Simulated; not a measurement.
# BaNi2As2: the cost of one run

All numbers are computed with the Python package of the program. Level of theory: DFT LDA, plane waves, PAW.

## 1. Starting point

The structure is tetragonal, space group I4/mmm (No. 139). The conventional cell has a = 4.104 Å, b = 4.104 Å, c = 11.969 Å, α = 90.00°, β = 90.00°, γ = 90.00°. Ba (site symmetry 4/mmm) is surrounded by 8 As at 3.45 Å and 8 Ni at 3.63 Å. Ni (site symmetry -4m2) has 4 As at 2.34 Å in its first shell of neighbours. As (site symmetry 4mm) is surrounded by 4 Ni at 2.34 Å and 4 Ba at 3.45 Å.

The script holds or builds the structure itself.

## 2. Script

Contents of bani2as2_bands.py:

```python
# -*- coding: utf-8 -*-
"""Band structure of BaNi2As2."""

import warnings

import dft as az
import numpy as np
from pymatgen.core import Structure
from scipy.ndimage import map_coordinates


def main():
    vectors = np.array([
        [-2.05201855, 2.05201855, 5.98451124],
        [2.05201855, -2.05201855, 5.98451124],
        [2.05201855, 2.05201855, -5.98451124],
    ])
    xtal = (
        az.Lattice.of(vectors)
        .atom("Ba", (0.0, 0.0, 0.0))
        .atom("Ni", (0.75, 0.25, 0.5), moment=1.5)
        .atom("Ni", (0.25, 0.75, 0.5), moment=-1.5)
        .atom("As", (0.34375673, 0.34375673, 0.0))
        .atom("As", (0.65624327, 0.65624327, 0.0))
    )

    # vertices of the path, as fractions of the reciprocal vectors
    path = [
        ("G", (0.0, 0.0, 0.0)),
        ("X", (0.0, 0.0, 0.5)),
        ("P", (0.25, 0.25, 0.25)),
        ("N", (0.0, 0.5, 0.0)),
        ("G", (0.0, 0.0, 0.0)),
        ("M", (0.5, 0.5, -0.5)),
    ]
    setup = (
        xtal.calculation()
        .functional("LDA")
        .spin("collinear")  # spin-polarised run
        .occupations("fermi_dirac", width=0.1)  # smearing steadies the SCF of a metal
        .kpoints(9)  # the mesh must be finer for metals
        .band_structure([point for _, point in path], intervals=6)  # levels along the path at the converged density
        .scf(extra_bands=8)
        .density()
    )
    with warnings.catch_warnings(record=True) as caught:
        warnings.simplefilter("always")
        out = setup.run(threads=1)
    print("warnings raised:", sorted(w.category.__name__ for w in caught) or "none")
    data = out.report

    n_atoms = len(data["lattice"]["sites"])
    print("F =", round(data["free_energy_ev"], 4), "eV for", n_atoms, "atoms")
    print("E(sigma -> 0) =", round(data["energy_sigma0_ev"], 4), "eV, TS =", round(data["entropy_ts_ev"], 5), "eV")
    print("closed by", data["closed_by"], "after", data["n_iterations"], "iterations")

    final = Structure(out.lattice.cell_ang, [s.symbol for s in out.lattice.sites], [s.position_frac for s in out.lattice.sites])
    # smooth valence density along the shortest bond of atom 0
    rho = out.density()
    total = sum(channel.density_e_per_ang3 for channel in rho.channels[:2])
    grid_cell = np.asarray(rho.fft_grid_basis) @ out.lattice.cell_ang
    partner = min(final.get_neighbors(final[0], 5.0), key=lambda n: n.nn_distance)
    line = np.linspace(final[0].coords, partner.coords, 13)
    points = (line @ np.linalg.inv(grid_cell)) * rho.dims
    values = map_coordinates(total, points.T, order=3, mode="grid-wrap")
    print(f"from {final[0].specie} to {partner.specie}, {partner.nn_distance:.3f} A")
    for t, value in zip(np.linspace(0, partner.nn_distance, 13), values):
        print(f"{t:7.3f} A  {value:9.4f} e/A^3")

    print("site moments (muB):", [round(m, 2) for m in data["site_moments_mub"]])
    print("electrons up, down:", [round(n, 3) for n in data["spin_occupation_sums"]])

    bands = out.band_structure()
    fermi = bands.fermi_energy_ev
    print(f"zero of the bands: {fermi:.3f} eV, the Fermi level found on the SCF mesh")
    for spin, channel in enumerate(bands.channels):
        levels = channel.eigenvalues_ev - fermi
        crossing = [b for b in range(levels.shape[1]) if levels[:, b].min() < 0 < levels[:, b].max()]
        print(f"channel {spin}: bands that cross the Fermi level on this path:", [b + 1 for b in crossing] or "none")
        shown = crossing or sorted(np.argsort(np.abs(levels).min(axis=0))[:2])
        for k, row in zip(bands.kpoints_frac, levels[:, shown]):
            print(f"{k[0]:7.3f} {k[1]:7.3f} {k[2]:7.3f}  ", " ".join(f"{e:8.3f}" for e in row))


if __name__ == "__main__":
    main()
```

## 3. The run

On the command line:

```sh
$ python bani2as2_bands.py
```

What time and memory should one allow on 1 thread of Arm Neoverse V2, shared host?

About 6.2 min, with a peak of 1 GiB.
